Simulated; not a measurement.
**ScPt3: single run**

input.yaml:

```yaml
crystal:
  lattice:
    - [4.038679, 0.0, 0.0]
    - [0.0, 4.038679, 0.0]
    - [0.0, 0.0, 4.038679]
  atoms:
    - { symbol: Pt, position: [0.0, 0.5, 0.5] }
    - { symbol: Pt, position: [0.5, 0.0, 0.5] }
    - { symbol: Pt, position: [0.5, 0.5, 0.0] }
    - { symbol: Sc, position: [0.0, 0.0, 0.0] }
  symmetry: { tolerance: 0.0003 }
kpoints:
  mp_grid: { grid: [5, 5, 5], shift: [0, 0, 0] }
magnetization:
  spin_polarized: false
scf:
  occupations: { method: gaussian, width: 0.0161 }
  n_extra_bands: 4
hamiltonian:
  pseudopotentials: { kind: paw }
  xc: pbe
basis:
  ecutwfc: 500
output:
  forces: true
  stress: true
  eigenvalues: true
```

The command:

```bash
dft run input.yaml --threads 1 --pin off --max-ram 2560MiB --backend cpu --events-out ev --progress --plain --runs-dir out
```

Origin of the cell: a known structure type with other elements, at an estimated volume, so it need not be a known compound.

Output (shortened):

```
scf.n_extra_bands = 4 over 33 filled bands (N_el = 65.0): the run solves 37 bands
Pseudopotentials: kind: paw
Pseudopotential: Pt, paw, valence charge 18, recommended cutoff 420 eV (normal), Pt.paw
Pseudopotential: Sc, paw, valence charge 11, recommended cutoff 420 eV (normal), Sc.paw
Functional definition: PBE
  exchange = pbe_x(kappa = kappa, mu = beta*pi^2/3)
  correlation = pbe_c(beta = beta)
Crystal: 4 atoms, lattice volume = 65.875 Å³
Basis set: ecut = 500 eV, 1743 PW (Γ), exchange–correlation on 60×60×60 points (8 copies of the dense FFT grid, shifted against one another)
Bands: 37, of which v1, the nominal top of the filled ones, is band 33 counted from 1 (32 counted from 0)
Symmetry: 48 space group operations
Space group: Pm-3m (ITA 221), of the structure as read, at distance tolerance 1.2e-3 Å
[… 5 lines left out …]
Initial density: superposition of atomic densities (neutral atoms: chi_scale 0, normalization atom), corrected by the library's trained network
Functional: x = pbe(κ = 0.804, μ = 0.219515), c = pbe(β = 0.066725)
SCF iter   1: F=—  HF=-39709.038170 eV  Δρ=6.50e-3  dr2=1.44e-2
SCF iter   2: F=—  HF=-39709.039640 eV  Δρ=2.85e-3  dr2=2.96e-3  defer=8
SCF iter   3: F=—  HF=-39709.039570 eV  Δρ=1.77e-3  dr2=8.38e-4  defer=8
SCF iter   4: F=—  HF=-39709.039565 eV  Δρ=5.34e-4  dr2=2.75e-4  defer=8
SCF iter   5: F=—  HF=-39709.039553 eV  Δρ=3.05e-4  dr2=8.30e-5  defer=8
SCF iter   6: F=—  HF=-39709.039508 eV  Δρ=1.18e-4  dr2=1.23e-5  defer=8
SCF iter   7: F=—  HF=-39709.039506 eV  Δρ=3.47e-5  dr2=1.09e-6  defer=8
SCF iter   8: F=-39709.039506 eV  HF=-39709.039506 eV  Δρ=4.06e-6  dr2=1.60e-8
SCF 1 converged in 8 iterations: F = -39709.039506 eV  dr2 = 1.60e-8
SCF converged after 8 iterations
Free energy (F): -39709.039506 eV
Harris-Foulkes:  -39709.039506 eV  (|F-HF|=1.34e-8)
Internal energy: -39709.038674 eV  (E = F + TS)
E sigma→0 (E₀):  -39709.039090 eV
Entropy (-TS):   -0.000833 eV (-0.208 meV/atom)
Fermi energy:    19.364717 eV
--- Per-component energies (eV) ---
  E_band       = -646.020350
  E_kinetic    = 2175.916407
  E_local      = -5668.915392  (includes V_loc(G=0)·N_el)
  E_nonlocal   = 678.425106
  E_hartree    = 2095.166774
  E_xc         = -891.981795
  E_vxc        = -1040.666134  (∫ρ·V_xc dr)
  E_paw        = -29316.656078  (= ΣΔE_a)
  E_vpaw       = -981.107148  (= ΣTr[D̂ρ^β])
  E_aug_tail   = 0.000454  (compensation charges beyond the density's cutoff)
  E_ewald      = -8780.994149
  E_smearing   = -0.000833  (= −TS)
  Σ components = -39709.039506   (vs F -39709.039506, Δ=0.00e0)
--- Forces (eV/Å), atoms counted from 1 ---
  atom   1  Pt     0.000000    -0.000000     0.000000
  atom   2  Pt    -0.000000    -0.000000     0.000000
  atom   3  Pt     0.000000    -0.000000     0.000000
  atom   4  Sc    -0.000000     0.000000    -0.000000
  max |Σ_I F_I| component: 0.0 eV/Å
--- Stress (GPa, compression-positive) ---
       -4.023990       0.000000       0.000000
       -0.000000      -4.023990       0.000000
       -0.000000       0.000000      -4.023990
  P = ⅓ Tr σ = -4.0240 GPa (-40.240 kbar)
```

Caveats: no moments, though an odd count or open d shells may carry them; no spin-orbit coupling, though heavy elements are present; the k mesh is coarse if the cell is a metal.

The run took 1.5 s on 1 thread of Arm Neoverse V2 (shared host), peak memory 0.33 GiB, from the program's own first density.
